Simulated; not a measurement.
# Structure relaxation of TiNb

Method: DFT PBE, scalar-relativistic, plane waves, PAW. Cutoff 420 eV, Γ-centred k mesh, Gaussian smearing, no spin polarisation in the final step.

TiNb was placed on the caesium chloride structure type (Pm-3m, No. 221), with Ti in place of Cs, Nb in place of Cl, at a guessed volume.

```yaml
crystal:
  lattice:
    - [3.29743, 0.00000, 0.00000]
    - [0.00000, 3.29743, 0.00000]
    - [0.00000, 0.00000, 3.29743]
  atoms:
    - { symbol: Ti, position: [0.00000, 0.00000, 0.00000] }
    - { symbol: Nb, position: [0.50000, 0.50000, 0.50000] }
```

Cell and atoms relax at zero pressure; the relaxation can't lower the symmetry of the start.

Energies over the elements count from the elements' standard structures at the same level, with no empirical corrections.

**Question.** What does it relax into?

**Answer.** It keeps Pm-3m (No. 221). The result has the caesium chloride structure. Conventional cell: a = 3.267 Å. Ti is coordinated by 8 Nb at 2.83 Å and 6 Ti at 3.27 Å; Nb has 8 Ti at 2.83 Å and 6 Nb at 3.27 Å.

Space group Pm-3m (No. 221). a = 3.267 Å, b = 3.267 Å, c = 3.267 Å, α = 90.00°, β = 90.00°, γ = 90.00°
| atom | site | symmetry | x | y | z |
| --- | --- | --- | --- | --- | --- |
| Ti | 1a | m-3m | 0.0000 | 0.0000 | 0.0000 |
| Nb | 1b | m-3m | 0.5000 | 0.5000 | 0.5000 |

**Question.** What are its volume, energy, density and gap?

**Answer.** The volume per atom is 17.44 Å³, the density is 6.70 g/cm³ and the energy over the elements is 0.08 eV/atom. The gap on the 16×16×16 mesh is 0 eV (a metal).

The final run used a 16×16×16 mesh on its 2-atom cell and 0.10 eV smearing. The k mesh leaves about 4 meV/atom of noise in metals. A structure relaxed within its symmetry needn't be a true minimum. The steps took of the order of 50 core-seconds in all.

Cost: 2 runs of about 0.88 core-minutes in all, on Intel Xeon Platinum 8259CL (Skylake/Cascade Lake) (shared hosts).